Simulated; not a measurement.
Charge transition levels of C started on an O site in cubic perovskite BaZrO3

Supercell of 40 atoms (a = 8.362 Å, b = 8.362 Å, c = 8.362 Å, α = 90.00°, β = 90.00°, γ = 90.00°), the single k point (¼, ¼, ¼) without its symmetry partners, the program with PAW and plane waves, without spin–orbit coupling. Each charge state was relaxed with PBEsol; other functionals are single points on PBEsol atoms; where several starts ran, each row takes the lowest. The valence top and gap of the host come from its small cell on a dense mesh, with the band extrema sought between the mesh points, lined up by the mean potential. Energies hold the monopole and alignment terms (assumed dielectric constant 40) and put the Fermi level at the host's valence top.

PBEsol (host gap 3.17 eV):

```tsv
charge	energy less that of q = 0 (eV)	moment (μB)	nearest atoms to the placed atom or the middle of the vacant sites (Å)
0	0.000	2.0	Zr 2.22, Zr 2.22, Ba 2.86, O 2.89, O 2.91, Ba 2.95
−1	1.955	1.0	Zr 2.09, Zr 2.09, Ba 2.92, Ba 2.93, Ba 2.95, Ba 2.98
−2	4.122	0 (no spin)	Zr 2.08, Zr 2.08, Ba 2.71, Ba 2.73, O 3.04, O 3.04
```

Where do the PBEsol transition levels lie? A level (q/q′) is [E(q′) − E(q)]/(q − q′).

Among the charges computed, from the valence top: (0/−1) at 1.95 eV; (−1/−2) at 2.17 eV.

With a host gap of 4.74 eV, estimate where HSE06 puts the levels of the charges 0, −1, −2.

Among the charges computed, from the valence top: (0/−1) at 3.18 eV; (−1/−2) at 3.24 eV.

HSE06 (host gap 4.74 eV):

| charge | energy less that of q = 0 (eV) | moment (μB) | nearest atoms to the placed atom or the middle of the vacant sites (Å) |
| --- | --- | --- | --- |
| 0 | 0.000 | 2.0 | Zr 2.22, Zr 2.22, Ba 2.86, O 2.89, O 2.91, Ba 2.95 |
| −1 | 3.176 | 1.0 | Zr 2.09, Zr 2.09, Ba 2.92, Ba 2.93, Ba 2.95, Ba 2.98 |
| −2 | 6.414 | 0 (no spin) | Zr 2.08, Zr 2.08, Ba 2.71, Ba 2.73, O 3.04, O 3.04 |

r²SCAN (host gap 3.78 eV):

| charge | energy less that of q = 0 (eV) | moment (μB) | nearest atoms to the placed atom or the middle of the vacant sites (Å) |
| --- | --- | --- | --- |
| 0 | 0.000 | 2.0 | Zr 2.22, Zr 2.22, Ba 2.86, O 2.89, O 2.91, Ba 2.95 |
| −1 | 2.387 | 1.0 | Zr 2.09, Zr 2.09, Ba 2.92, Ba 2.93, Ba 2.95, Ba 2.98 |
| −2 | 5.028 | 0 (no spin) | Zr 2.08, Zr 2.08, Ba 2.71, Ba 2.73, O 3.04, O 3.04 |

Where do the r²SCAN transition levels lie? A level (q/q′) is [E(q′) − E(q)]/(q − q′).

Among the charges computed, from the valence top: (0/−1) at 2.39 eV; (−1/−2) at 2.64 eV.

By HSE06 the formation energies against the elements at the valence top are 9.17 eV (q = 0), 12.35 eV (q = −1), 15.59 eV (q = −2). Which of these states is stable with the Fermi level 3.56 eV above the valence top?

E(q) + q·E_F gives 9.17 eV (q = 0), 8.79 eV (q = −1), 8.47 eV (q = −2), so q = −2 (charges beyond the list could lie lower).

Each state relaxed from few starts and may have missed a lower structure; the structure can change with the charge, also beyond the atoms listed.

The ideal cubic host may itself distort around the defect, which enters these energies.

Carbon on the oxygen site acts as a deep electron acceptor: all three functionals put both levels in the upper half of the gap, well away from the conduction edge, so accepting electrons from the valence band would not give useful hole conduction. Carbon has two fewer valence electrons than oxygen, and the moments of the neutral and singly negative states fit two and then one hole in a C 2p shell. The second added electron would complete a carbide-like closed shell. Since carbon is less electronegative than oxygen, these states lie above the O 2p valence band; the higher levels in HSE06 probably reflect in part a lowered valence top.

The second electron costs little more than the first, which suggests that screening and the inward shift of the nearest Ba offset much of the on-site repulsion. With HSE06 levels at 3.18 and 3.24 eV, the singly negative window is too narrow to establish a stable paramagnetic state. The large formation energies refer to the elements, and oxygen-poor conditions would lower them.

Wall times: PBEsol single point (7 runs), 1.1 to 9.9 s each on 2 to 8 threads, plus one NVIDIA GB300 GPU for 2 of the runs; r2SCAN single point (10 runs), 1.3 s to 2.3 min each on 2 to 8 threads, plus one NVIDIA GB300 GPU for 2 of the runs; HSE06 single point (10 runs), 3.9 s to 14 min each on 2 to 8 threads, plus one NVIDIA GB300 or H100 GPU for 4 of the runs; PBEsol relaxation (3 runs, 40 atoms), 16 to 89 s each on one NVIDIA GB300 or H100 GPU, with 2 to 8 threads. They ran on 2 to 8 threads of AMD EPYC 7R13 or Arm Neoverse V2 (where recorded), plus one NVIDIA GB300 or H100 GPU for 11 of the runs. This isn't a like-for-like benchmark. Some machines were shared, and the program was a development build.
